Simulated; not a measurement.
SnS:

```
Sn S
1.0
     1.85431   -2.65031    0.00000
     1.85431    2.65031    0.00000
     0.00000    0.00000    5.19418
Sn S
1 1
Direct
  0.00000 0.00000 0.00000
  0.50000 0.50000 0.50000
```

The cell was built by a generator and needn't be a form met in nature.

| Property | Result |
| --- | --- |
| Program | unnamed code |
| Task | relaxation of cell and atoms |
| Functional | revPBE |
| Dispersion | D4 |
| Potentials or basis | built-in PAW |
| Cutoff | 420 eV (not typed: the program's choice for these potentials) |
| k mesh | 9 × 9 × 5 |
| Occupations | fermi-dirac, width 0.05 eV |
| Spin | no spin polarisation |

At the start: volume 25.53 Å³/atom.

Problem. Where does the relaxation end?

Solution. It ends after 16 steps and the volume is 21.15 Å³/atom (-17.1 %); space group Cmmm (No. 65, to 0.05 Å).

Step by step:
```tsv
step	energy change (eV)	largest force (eV/Å)	volume (Å³)
1	0.0000	0.0000	51.05
2	-0.2395	0.0000	46.94
3	-0.3969	0.0000	43.89
4	-0.5517	0.0000	42.19
5	-0.7726	0.0000	41.34
6	-0.9354	0.0000	41.59
7	-1.0253	0.0000	43.73
8	-1.0649	0.0000	44.53
9	-1.0847	0.0000	44.32
10	-1.0989	0.0000	42.90
11	-1.0995	0.0000	42.36
12	-1.0997	0.0000	42.43
13	-1.1060	0.0000	42.43
14	-1.1077	0.0000	42.24
15	-1.1078	0.0000	42.30
16	-1.1078	0.0000	42.30
```

Final structure:
```xyz
2
Lattice="2.2899 -2.6054 0.0000 2.2899 2.6054 0.0000 0.0000 0.0000 3.5454" Properties=species:S:1:pos:R:3 pbc="T T T"
Sn    0.0000    0.0000    0.0000
S     2.2899    0.0000    1.7727
```

Caveat: the volume moved by over 15 %; the plane-wave basis is chosen anew once the cell has moved, so the energies of steps on either side of that aren't comparable; pairwise dispersion overbinds metals, which lowers pressure and volume; the PAW data sets come from PBE, with cores solved anew for the run's functional, which leaves a small shift of forces and pressure.

Time and hardware: the revPBE+D4 cell relaxation behind this (2 atoms in its input) took 34 s (wall time) on 2 threads of Intel Xeon Platinum 8259CL (Skylake/Cascade Lake), with a peak memory of 0.51 GiB. The command was `dft run input.yaml --threads 2 --pin off --max-ram 5632MiB --backend cpu --events-out ev --progress --plain --runs-dir out`. The host was shared with other jobs. The program was a development build.
